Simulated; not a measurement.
A generator proposed this cell of Ga4As3N.

```cif
data_structure
_symmetry_space_group_name_H-M 'P4/mmm'
_symmetry_Int_Tables_number 123
_cell_length_a 3.8073
_cell_length_b 3.8073
_cell_length_c 10.7686
_cell_angle_alpha 90.000
_cell_angle_beta 90.000
_cell_angle_gamma 90.000
_cell_volume 156.09
loop_
_atom_site_label
_atom_site_type_symbol
_atom_site_symmetry_multiplicity
_atom_site_Wyckoff_symbol
_atom_site_fract_x
_atom_site_fract_y
_atom_site_fract_z
_atom_site_occupancy
Ga1 Ga 1 b 0.00000 0.00000 0.50000 1
Ga2 Ga 2 h 0.50000 0.50000 0.25000 1
Ga3 Ga 1 a 0.00000 0.00000 0.00000 1
As1 As 2 g 0.00000 0.00000 0.75000 1
As2 As 1 c 0.50000 0.50000 0.00000 1
N1 N 1 d 0.50000 0.50000 0.50000 1
```

All numbers below come from DFT PBE, scalar-relativistic, plane waves, PAW. Cutoff 420 eV; k points 4×4×2 on the computed 8-atom cell (Γ-centred); Gaussian smearing, width 0.10 eV; no spin polarisation.

Formation energies are uncorrected and refer to the elements' standard structures at the same level (N₂ as a molecule).

Q: How far from equilibrium is it?

A: The pressure is -5.5 GPa (the mean over three directions, positive in compression), the largest force is 0.94 eV/Å, and the energy is +0.45 eV/atom against the elements. The shortest distance is 2.69 Å.

Q: How much does it gain on relaxing, and where does it end?

A: Relaxing gains about 0.29 eV/atom (the start's value is from the coarse mesh, so the gain is rough) in 21 ionic steps and ends at +0.16 eV/atom on the finer mesh. The symmetry stays P4/mmm (No. 123). The volume per atom shrinks by 7.2 %, from 19.5 to 18.1 Å³. The shortest distance goes from 2.69 Å (Ga–As and Ga–N) to 1.95 Å (Ga–N). Conventional cell: a = 3.653 Å, c = 10.859 Å. Ga on a site of symmetry 4/mmm is surrounded by 2 As at 2.53 Å and 4 N at 2.58 Å; As on a site of symmetry 4mm has 5 Ga at 2.53–2.65 Å and 1 Ga at 2.90 Å; around N lie 2 Ga at 1.95 Å and 4 Ga at 2.58 Å; 3 more sites not described.

The last run used a 10×10×4 mesh (in the run's order of axes) for its 8-atom cell and Gaussian smearing of 0.10 eV. The reference form of As is held partly by dispersion forces, which this level lacks. The relaxation can't lower the symmetry of the start. Symmetry constrained the relaxation, so the result can be a saddle point. Another cell of Ga4As3N relaxed alike, in P-4m2, lies 0.33 eV/atom lower, so this cell isn't the stable form at this level.

Wall times with 8 atoms in the input, where recorded: PBE single point, 13 s; PBE cell relaxation (4 runs), 1.8 to 7.3 min each. They ran on one thread of AMD EPYC (Zen 3). Launch command: `dft run input.yaml --threads 1 --pin off --max-ram 2560MiB --backend cpu --events-out ev --progress --plain --runs-dir out`. The times give a sense of scale, and aren't a controlled comparison. The hosts were shared with other jobs. The program was a development build.
